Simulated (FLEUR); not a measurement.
**free-standing triangular Co monolayer, spacing 3.0 A: anisotropy and exchange couplings by force theorems**

Wanted: anisotropy and exchange couplings for free-standing triangular Co monolayer, spacing 3.0 A, with the cost of each step.

Calculated with FLEUR MaX-R8.1; PBE; all-electron FLAPW film, Dirac cores, scalar-relativistic bands.

**1. Starting point**

The cell holds 1 atom: 1 Co. Cell: a = 3.000 Å, b = 3.000 Å, c = 14.000 Å, α = 90.0°, β = 90.0°, γ = 120.0°. Model lattice. Vacuum lies along c.

**2. The magnetic state**

The force theorems are single passes in this state's potential, so it has to be converged first.

No symmetry is used, so that later steps may turn the spins freely; k and −k are joined. FLEUR takes the sheet as a true film: the images along c are dropped, heights are typed in bohr, and the vacuum on both sides is semi-infinite. inpgen writes inp.xml from crystal.txt; cutoffs, mixing, functional, smearing and local orbitals are then set in the file. The k list scf (kpts.xml, not shown) is a Γ-centred 12×12×1 mesh; where the ranks do not divide the number of points, some are split in two of half the weight.

inp.xml

```
<?xml version="1.0" encoding="UTF-8" standalone="no"?>
<fleurInput fleurInputVersion="0.39">
   <comment>
      Co
   </comment>
   <calculationSetup>
      <cutoffs Kmax="3.96" Gmax="11.9" GmaxXC="11.9" numbands="0"/>
      <scfLoop itmax="120" minDistance="0.00002" maxIterBroyd="15" imix="Anderson" alpha="0.03" precondParam="0.0" spinf="2.0" sdNocoIR="T"/>
      <coreElectrons ctail="F" frcor="F" kcrel="1" coretail_lmax="0"/>
      <xcFunctional name="pbe" relativisticCorrections="F"/>
      <magnetism jspins="2" l_noco="F" l_ss="F">
         <qss>0.0 0.0 0.0</qss>
         <mtNocoParams l_mperp="F" l_mtNocoPot="F" l_relaxSQA="F" mag_mixing_scheme="0" mix_RelaxWeightOffD="1.0" l_constrained="F" mix_constr="1.0"/>
         <sourceFreeMag l_sourceFree="F" l_scaleMag="F" mag_scale="1.0"/>
      </magnetism>
      <soc l_soc="F" theta="0.0" phi="0.0" spav="F"/>
      <expertModes spex="0" secvar="F"/>
      <geometryOptimization l_f="F" forcealpha="1.0" forcemix="BFGS" epsdisp="0.00001" epsforce="0.00001"/>
      <ldaU l_linMix="F" mixParam="0.05" spinf="1.0"/>
   </calculationSetup>
   <cell>
      <bzIntegration valenceElectrons="17.0" mode="hist" fermiSmearingEnergy="0.00293995">
         <kPointListSelection listName="scf"/>
         <xi:include xmlns:xi="http://www.w3.org/2001/XInclude" href="kpts.xml"> </xi:include>
      </bzIntegration>
      <xi:include xmlns:xi="http://www.w3.org/2001/XInclude" href="sym.xml"> </xi:include>
      <filmLattice scale="1.0" dVac="6.18" dTilda="8.68">
         <bravaisMatrixFilm>
            <row-1>    5.6691781432156185     0.0000000535170438</row-1>
            <row-2>   -2.8345891179438936     4.9096522638440039</row-2>
         </bravaisMatrixFilm>
         <vacuumEnergyParameters vacuum="1" spinUp="-.25" spinDown="-.25"/>
         <vacuumEnergyParameters vacuum="2" spinUp="-.25" spinDown="-.25"/>
      </filmLattice>
   </cell>
   <atomSpecies>
      <species name="Cobalt (Co2.000" element="Co" atomicNumber="27">
         <mtSphere radius="2.69" gridPoints="889" logIncrement="0.014"/>
         <atomicCutoffs lmax="10" lnonsphr="8"/>
         <electronConfig flipSpins="F">
            <coreConfig>(1s1/2) (2s1/2) (2p1/2) (2p3/2)</coreConfig>
            <valenceConfig>(3s1/2) (3p1/2) (3p3/2) (4s1/2) (3d3/2) (3d5/2)</valenceConfig>
            <stateOccupation state="(3d3/2)" spinUp="1.5" spinDown="1.3"/>
            <stateOccupation state="(3d5/2)" spinUp="3.0" spinDown="1.2"/>
         </electronConfig>
         <energyParameters s="4" p="4" d="3" f="4"/>
         <lo type="SCLO" l="0" n="3" eDeriv="0"/>
         <lo type="SCLO" l="1" n="3" eDeriv="0"/>
      </species>
   </atomSpecies>
   <atomGroups>
      <atomGroup species="Cobalt (Co2.000">
         <filmPos label="                   1">.0000000000 .0000000000 .0000000000</filmPos>
         <force calculate="T" relaxXYZ="TTT"/>
         <nocoParams  alpha="0.0" beta="0.0"/>
      </atomGroup>
   </atomGroups>
   <output dos="F" band="F" slice="F">
      <bandDOS minEnergy="-.5*Htr" maxEnergy="0.5*Htr" sigma="0.015" storeEVData="T"/>
      <plotting iplot="0" polar="F">
         <plot TwoD="T" vec1="  1.0  0.0  0.0" vec2="  0.0  1.0  0.0" vec3="  0.0  0.0  1.0" zero="  0.0  0.0 -0.5" file="plot"/>
      </plotting>
      <moessbauerParams electricFieldGradient="F" isomerShift="F" coreHyperfine="F" valenceHyperfine="F"/>
   </output>
</fleurInput>
```

crystal.txt

```
Co
&input film=T cartesian=F /
2.99999987798  0.00000002832  0.00000000000
-1.49999996351  2.59807609152  0.00000000000
0.00000000000  0.00000000000  1.00000000000
1.8897261246
1.0 1.0 1.0

1
27 0.00000000000  0.00000000000  0.00000000000 : 2.000

&kpt div1=12 div2=12 div3=1 gamma=T /
```

Launch:

```console
> OMP_NUM_THREADS=1 inpgen -f crystal.txt -nosym -noco > inpgen.log  # inp.xml is then edited as shown
> OMP_NUM_THREADS=1 mpirun -n 4 fleur_MPI > fleur.log
```

The log of the run:

```text
Welcome to FLEUR        (www.flapw.de)
      MaX-Release 8.1          (www.max-centre.eu)

 ========== k-point set info ==========
 Selected k-point list: scf
 k-point list type: mesh
 0 x 0 x 0
 Number of k points: 76

 ------------Calculation Setup---------------------------
 Number of MPI-tasks      :            4
 Number of PE/node        :            4
 Number of OMP-threads    :            1
 k-points in parallel     :            4
 pe's per k-point         :            1
 No of k-point loops      :           19
 Eigenvalue solver        :       lapack
 Number of basis functions:          271
 Approximate size of matrices (H+S) per k-point:         0.002 GB
 --------------------------------------------------------
 Complex matrix made real
 Complex matrix made real
 [... lines of the core solver left out ...]
 Iteration:     1   Distance:      21.13598311 me/bohr^3
 [... lines of the core solver left out ...]
 Iteration:     2   Distance:      17.38784676 me/bohr^3
 [... lines of the core solver left out ...]
 Iteration:     3   Distance:       6.99169340 me/bohr^3
 [... lines of the core solver left out ...]
 Iteration:     4   Distance:       7.55378965 me/bohr^3
 [... lines of the core solver left out ...]
 Iteration:     5   Distance:       5.13006565 me/bohr^3
 [... lines of the core solver left out ...]
 Iteration:     6   Distance:       3.18390247 me/bohr^3
 [... lines of the core solver left out ...]
 Iteration:     7   Distance:       2.85582493 me/bohr^3
 [... lines of the core solver left out ...]
 Iteration:     8   Distance:       1.56471128 me/bohr^3
 [... lines of the core solver left out ...]
 Iteration:     9   Distance:       2.15423941 me/bohr^3
 [... lines of the core solver left out ...]
 Iteration:    10   Distance:       0.65814208 me/bohr^3
 [... lines of the core solver left out ...]
[... 22 iterations left out ...]
 Iteration:    33   Distance:       0.00333310 me/bohr^3
 [... lines of the core solver left out ...]
 Iteration:    34   Distance:       0.00343952 me/bohr^3
 [... lines of the core solver left out ...]
 Iteration:    35   Distance:       0.00225648 me/bohr^3
 [... lines of the core solver left out ...]
[... rest left out ...]

--- out.xml (last complete iteration) ---
<iteration numberForCurrentRun="   42" overallNumber="   42">
         <energyParameters units="Htr">
            <atomicEP atomType="1" spin="1" branch="4s" branchLowest="-3.70" branchHighest="0.58" value="-0.1975378303"/>
            <atomicEP atomType="1" spin="1" branch="4p" branchLowest="-2.35" branchHighest="1.06" value="-0.0370778039"/>
            <atomicEP atomType="1" spin="1" branch="3d" branchLowest="-9.99" branchHighest="-0.20" value="-0.2461690669"/>
            <atomicEP atomType="1" spin="1" branch="4f" branchLowest="-9.99" branchHighest="2.30" value="0.2980293356"/>
            <loAtomicEP atomType="1" spin="1" branch="3s" branchLowest="-32.94" branchHighest="-3.70" value="-3.6997181634"/>
            <loAtomicEP atomType="1" spin="1" branch="3p" branchLowest="-28.19" branchHighest="-2.35" value="-2.3506259463"/>
            <vacuumEP vacuum="1" spin="1" vzIR="-0.1829068513" vzInf="0.0000000000" value="-0.2500000000"/>
            <vacuumEP vacuum="2" spin="1" vzIR="-0.1829068223" vzInf="0.0000004002" value="-0.2499995998"/>
            <atomicEP atomType="1" spin="2" branch="4s" branchLowest="-3.61" branchHighest="0.63" value="-0.1872402983"/>
            <atomicEP atomType="1" spin="2" branch="4p" branchLowest="-2.26" branchHighest="1.11" value="-0.0346231994"/>
            <atomicEP atomType="1" spin="2" branch="3d" branchLowest="-9.99" branchHighest="-0.11" value="-0.1697654019"/>
            <atomicEP atomType="1" spin="2" branch="4f" branchLowest="-9.99" branchHighest="2.34" value="0.2940843275"/>
            <loAtomicEP atomType="1" spin="2" branch="3s" branchLowest="-32.89" branchHighest="-3.61" value="-3.6077252370"/>
            <loAtomicEP atomType="1" spin="2" branch="3p" branchLowest="-28.15" branchHighest="-2.26" value="-2.2607217885"/>
            <vacuumEP vacuum="1" spin="2" vzIR="-0.1840705571" vzInf="0.0000000000" value="-0.2500000000"/>
            <vacuumEP vacuum="2" spin="2" vzIR="-0.1840704740" vzInf="0.0000004002" value="-0.2499995998"/>
         </energyParameters>
         <bandgap value="0.0227583243" units="eV"/>
         <sumValenceSingleParticleEnergies value="-23.1985866056" units="Htr"/>
         <FermiEnergy value="-0.1695455001" units="Htr"/>
         <valenceDensity>
            <mtCharges spin="1">
               <mtCharge atomType="1" total="9.1393534" s="1.2766343" p="3.0890237" d="4.7693525" f="0.0032137"/>
            </mtCharges>
            <mtCharges spin="2">
               <mtCharge atomType="1" total="6.9195930" s="1.2570840" p="3.1059638" d="2.5520758" f="0.0034600"/>
            </mtCharges>
            <spinDependentCharge spin="1" total="9.5837912" interstitial="0.3877935" mtSpheres="9.1393534" vacuum1="0.0283221" vacuum2="0.0283221"/>
            <spinDependentCharge spin="2" total="7.4162090" interstitial="0.4308725" mtSpheres="6.9195930" vacuum1="0.0328718" vacuum2="0.0328717"/>
            <totalCharge value="17.0000001220"/>
         </valenceDensity>
         <allElectronCharges>
            <spinDependentCharge spin="1" total="14.5837957" interstitial="0.3877935" mtSpheres="14.1393580" vacuum1="0.0283221" vacuum2="0.0283221"/>
            <spinDependentCharge spin="2" total="12.4162044" interstitial="0.4308725" mtSpheres="11.9195884" vacuum1="0.0328718" vacuum2="0.0328717"/>
            <totalCharge value="27.0000001221"/>
         </allElectronCharges>
         <magneticMomentsInMTSpheres units="muBohr">
            <globalMagMoment atomType="1" vec="0.00000   0.00000   2.21977"/>
            <localMagMoment atomType="1" vec="0.00000   0.00000   2.21977"/>
         </magneticMomentsInMTSpheres>
         <moessbauerParams unitsHFF="kG" unitsIS="e/bohr^3" unitsEFG="Htr/bohr^2">
         </moessbauerParams>
         <totalEnergy value="    -1393.3733157572" units="Htr">
            <sumOfEigenvalues value="     -815.8362757986">
               <coreElectrons value="-792.6376891930"/>
               <valenceElectrons value="-23.1985866056"/>
            </sumOfEigenvalues>
            <densityCoulombPotentialIntegral value="-2152.2499846417"/>
            <densityEffectivePotentialIntegral value="-2229.5877552777"/>
            <chargeDenXCDenIntegral value="-59.5675658125"/>
            <FockExchangeEnergyValence value="0.0000000000"/>
            <FockExchangeEnergyCore value="0.0000000000"/>
            <atomTypeDependentContributions atomType="1">
               <electronNucleiInteractionDifferentMTs value="1667.8690615901"/>
               <MadelungTerm value="-3.5631755127"/>
            </atomTypeDependentContributions>
            <tkbTimesEntropy value="0.0035623269"/>
            <freeEnergy value="-1393.3768780841"/>
            <extrapolationTo0K value="-1393.3750969206"/>
         </totalEnergy>
         <densityConvergence units="me/bohr^3">
            <chargeDensity spin="1" distance="0.0000035418"/>
            <chargeDensity spin="2" distance="0.0000053698"/>
            <overallChargeDensity distance="0.0000079508"/>
            <spinDensity distance="0.0000044207"/>
         </densityConvergence>
      </iteration>
```

Wall time 2.1 min (4 MPI ranks of Intel Xeon Platinum 8488C (Sapphire Rapids), shared host); peak memory 0.76 GiB; 8.3 min of CPU time.

This step gave:

```
free energy                                                       : -37915.7164 eV
program's band gap on this mesh (in a metal only a level spacing) : 0.02276 eV
magnetization                                                     : 2.168 μB
final state                                                       : ferromagnetic
largest moment                                                    : 2.220 μB
```

After 42 cycles the largest moment stands at 2.22 μB.

**3. Anisotropy by the force theorem**

Anisotropy is a small difference, so it is taken from sums over occupied states at a frozen potential, where most errors cancel.

One pass with spin–orbit coupling for each direction, from the saved density. Inversion lets half of the mesh serve, which the program's warning doesn't know. The k list mae (kpts.xml, not shown) is a Γ-centred 25×25×1 mesh.

Changes to inp.xml since step 2:

```diff
@@ -6,4 +6,4 @@
    <calculationSetup>
-      <cutoffs Kmax="3.96" Gmax="11.9" GmaxXC="11.9" numbands="0"/>
-      <scfLoop itmax="120" minDistance="0.00002" maxIterBroyd="15" imix="Anderson" alpha="0.03" precondParam="0.0" spinf="2.0" sdNocoIR="T"/>
+      <cutoffs Kmax="3.96" Gmax="11.9" GmaxXC="11.9" numbands="41"/>
+      <scfLoop itmax="1" minDistance="0.00002" maxIterBroyd="15" imix="Anderson" alpha="0.03" precondParam="0.0" spinf="2.0" sdNocoIR="T"/>
       <coreElectrons ctail="F" frcor="F" kcrel="1" coretail_lmax="0"/>
@@ -15,3 +15,3 @@
       </magnetism>
-      <soc l_soc="F" theta="0.0" phi="0.0" spav="F"/>
+      <soc l_soc="T" theta="0.0" phi="0.0" spav="F"/>
       <expertModes spex="0" secvar="F"/>
@@ -22,3 +22,3 @@
       <bzIntegration valenceElectrons="17.0" mode="hist" fermiSmearingEnergy="0.00293995">
-         <kPointListSelection listName="scf"/>
+         <kPointListSelection listName="mae"/>
          <xi:include xmlns:xi="http://www.w3.org/2001/XInclude" href="kpts.xml"> </xi:include>
@@ -64,2 +64,5 @@
    </output>
+   <forceTheorem>
+      <MAE theta="0.0 1.5707963 1.5707963" phi="0.0 0.0 1.5707963"/>
+   </forceTheorem>
 </fleurInput>
```

Launch:

```console
> OMP_NUM_THREADS=1 mpirun -n 4 fleur_MPI -warn_only > fleur.log
```

The log of the run:

```text
[banner, memory and clock lines left out]
Welcome to FLEUR        (www.flapw.de)
      MaX-Release 8.1          (www.max-centre.eu)
************FLEUR-Warning*****************
Error message: k-point set is not compatible to missing time-reversal symmetry in calculation.
Error occurred in subroutine: gen_bz
Error from PE:0/4
Other PEs with error messages:
     1-k-point set is not compatible to missing time-reversal symmetry in calculation.
*****************************************
************FLEUR-Warning*****************
Error message: k-point set is not compatible to missing time-reversal symmetry in calculation.
Error occurred in subroutine: gen_bz
Error from PE:1/4
*****************************************

 ========== k-point set info ==========
 Selected k-point list: mae
 k-point list type: mesh
 0 x 0 x 0
 Number of k points: 316

 [... set-up left out ...]
 ********************************************************************
 Run finished successfully
 Stop message:
   Forcetheorem MAE
 ********************************************************************

--- out.xml (force theorem) ---
<Forcetheorem_MAE Angles="3" units="Htr">
            <Angle theta="0.0000000" phi="0.0000000" ev-sum="-23.199301207"/>
            <Angle theta="1.5707963" phi="0.0000000" ev-sum="-23.199417992"/>
            <Angle theta="1.5707963" phi="1.5707963" ev-sum="-23.199418015"/>
         </Forcetheorem_MAE>
```

Wall time 20 s (4 MPI ranks); peak memory 0.63 GiB.

Anisotropy energies, by row:

| axis | x | y | z | band energy less the first axis' (meV a cell) |
| --- | --- | --- | --- | --- |
| z | 0 | 0 | 1 | 0 |
| x | 1 | 0 | 0 | -3.178 |
| y | 0 | 1 | 0 | -3.179 |

Shape anisotropy is not in these numbers.

**4. Cone spirals**

A narrow cone is a small rotation, for which the force theorem holds; spirals of any q fit in this cell.

All spins tilt by 20° and precess with wavevector q. The points are the irreducible ones of a 6×6×1 mesh. The k list spirals (kpts.xml, not shown) is a Γ-centred 24×24×1 mesh.

Changes to inp.xml since step 3:

```diff
@@ -6,3 +6,3 @@
    <calculationSetup>
-      <cutoffs Kmax="3.96" Gmax="11.9" GmaxXC="11.9" numbands="41"/>
+      <cutoffs Kmax="3.96" Gmax="11.9" GmaxXC="11.9" numbands="0"/>
       <scfLoop itmax="1" minDistance="0.00002" maxIterBroyd="15" imix="Anderson" alpha="0.03" precondParam="0.0" spinf="2.0" sdNocoIR="T"/>
@@ -10,3 +10,3 @@
       <xcFunctional name="pbe" relativisticCorrections="F"/>
-      <magnetism jspins="2" l_noco="F" l_ss="F">
+      <magnetism jspins="2" l_noco="T" l_ss="T">
          <qss>0.0 0.0 0.0</qss>
@@ -15,3 +15,3 @@
       </magnetism>
-      <soc l_soc="T" theta="0.0" phi="0.0" spav="F"/>
+      <soc l_soc="F" theta="0.0" phi="0.0" spav="F"/>
       <expertModes spex="0" secvar="F"/>
@@ -22,3 +22,3 @@
       <bzIntegration valenceElectrons="17.0" mode="hist" fermiSmearingEnergy="0.00293995">
-         <kPointListSelection listName="mae"/>
+         <kPointListSelection listName="spirals"/>
          <xi:include xmlns:xi="http://www.w3.org/2001/XInclude" href="kpts.xml"> </xi:include>
@@ -54,3 +54,3 @@
          <force calculate="T" relaxXYZ="TTT"/>
-         <nocoParams  alpha="0.0" beta="0.0"/>
+         <nocoParams  alpha="0.0" beta="0.3490659"/>
       </atomGroup>
@@ -65,3 +65,11 @@
    <forceTheorem>
-      <MAE theta="0.0 1.5707963 1.5707963" phi="0.0 0.0 1.5707963"/>
+      <spinSpiralDispersion>
+         <q>0.00000000 0.00000000 0.00000000</q>
+         <q>0.00000000 0.16666667 0.00000000</q>
+         <q>0.00000000 0.33333333 0.00000000</q>
+         <q>0.00000000 0.50000000 0.00000000</q>
+         <q>0.16666667 0.16666667 0.00000000</q>
+         <q>0.16666667 0.33333333 0.00000000</q>
+         <q>0.33333333 0.33333333 0.00000000</q>
+      </spinSpiralDispersion>
    </forceTheorem>
```

The log of the run:

```text
[banner, memory and clock lines left out]
Welcome to FLEUR        (www.flapw.de)
      MaX-Release 8.1          (www.max-centre.eu)
 qss = 0 ; not a spin-spiral!
************FLEUR-Warning*****************
Error message: Noco should be used only with LDA
Hint: GGA calculations and l_noco=T can be very error prone due.
Error from PE:0/4
*****************************************

 ========== k-point set info ==========
 Selected k-point list: spirals
 k-point list type: mesh
 0 x 0 x 0
 Number of k points: 576

 [... set-up left out ...]
 ********************************************************************
 Run finished successfully
 Stop message:
   Forcetheorem:SpinSpiralDispersion
 ********************************************************************

--- out.xml (force theorem) ---
<Forcetheorem_SSDISP qvectors="7" units="Htr">
            <Entry q="1" ev-sum="-23.1985583"/>
            <Entry q="2" ev-sum="-23.1983742"/>
            <Entry q="3" ev-sum="-23.1980108"/>
            <Entry q="4" ev-sum="-23.1978875"/>
            <Entry q="5" ev-sum="-23.1981242"/>
            <Entry q="6" ev-sum="-23.1978859"/>
            <Entry q="7" ev-sum="-23.1978394"/>
         </Forcetheorem_SSDISP>
```

Run time: 3 min. Hardware: 4 MPI ranks; peak memory 0.87 GiB; 12 min of CPU time.

Spiral energies, by row:

| q1 | q2 | q3 | band energy less that at q = 0 (meV a cell) |
| --- | --- | --- | --- |
| 0 | 0 | 0 | 0 |
| 0 | 0.1667 | 0 | 5.01 |
| 0 | 0.3333 | 0 | 14.9 |
| 0 | 0.5 | 0 | 18.25 |
| 0.1667 | 0.1667 | 0 | 11.81 |
| 0.1667 | 0.3333 | 0 | 18.3 |
| 0.3333 | 0.3333 | 0 | 19.56 |

[end of part 1 of 2]

[Logs and program files are shortened in this print: banners, set-up blocks, solver, clock and traceback lines can be left out without a mark of their own.]

[Logs are printed without paths, hosts, clocks, repeated set-up lines and the standing remarks that a program may print on its own settings, such as how far it seeks lower states.]

[Hosts, paths, dates, database ids (printed as entryN), source tags and the programs' standing remarks are cut or masked in the printed files.]

[Where a cell is said to come from a database of computed structures, the database is the Materials Project.]
